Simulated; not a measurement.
**BCl3: reading a single point**

```xyz
8
Lattice="0.0000 6.6699 0.0000 5.8127 -3.3349 0.0000 -1.8108 3.3349 -5.5713" Properties=species:S:1:pos:R:3 pbc="T T T"
Cl    0.0000    4.9150    0.0000
Cl    0.0000    1.7548    0.0000
Cl    0.0013    3.3349   -3.1149
Cl    4.0006    3.3349   -2.4564
Cl    2.8594    0.0000   -1.0881
Cl    1.1425    6.6699   -4.4832
B     4.8884    0.0000   -1.2815
B    -0.8865    6.6699   -4.2898
```

Single point with PBE, no spin polarisation. Cutoff 420 eV, PAW datasets, 5×5×5 Γ-centred k mesh, fermi-dirac filling (width 0.1 eV).

- Charges: Bader charges in e: B +1.21, Cl -0.42 to -0.37. In the mean B gives up most and Cl takes most.
- Formation energy: -0.45 eV an atom against the elements' usual phases (free molecules for gases, crystals otherwise, with no correction for O₂ or N₂), so it is bound against them; other compounds may still compete. Relaxing would lower it.
- Stress: The pressure is -10.3 GPa (compression positive), so with the atoms held at these fractions the cell would first shrink; the forces are large, so a full relaxation may end otherwise. The principal stresses -16.2, -10.6, -4.0 GPa differ, so its shape would change too.
- Band edges: Within 0.7 eV of the edges, the states project mainly on Cl p (99 %) below the gap and on Cl p (43 %) and B s (41 %) above it.
- Electronic structure: The gap is 3.12 eV, indirect (the least direct gap found is 3.14 eV).

Origin: a known structure type with other elements, at an estimated volume, so it need not be a known compound. Caveats: atoms or cell far from equilibrium.

Time and hardware: the run behind this (8 atoms in its input) took 71 s of wall time on one thread (processor not recorded). The program was a development build.
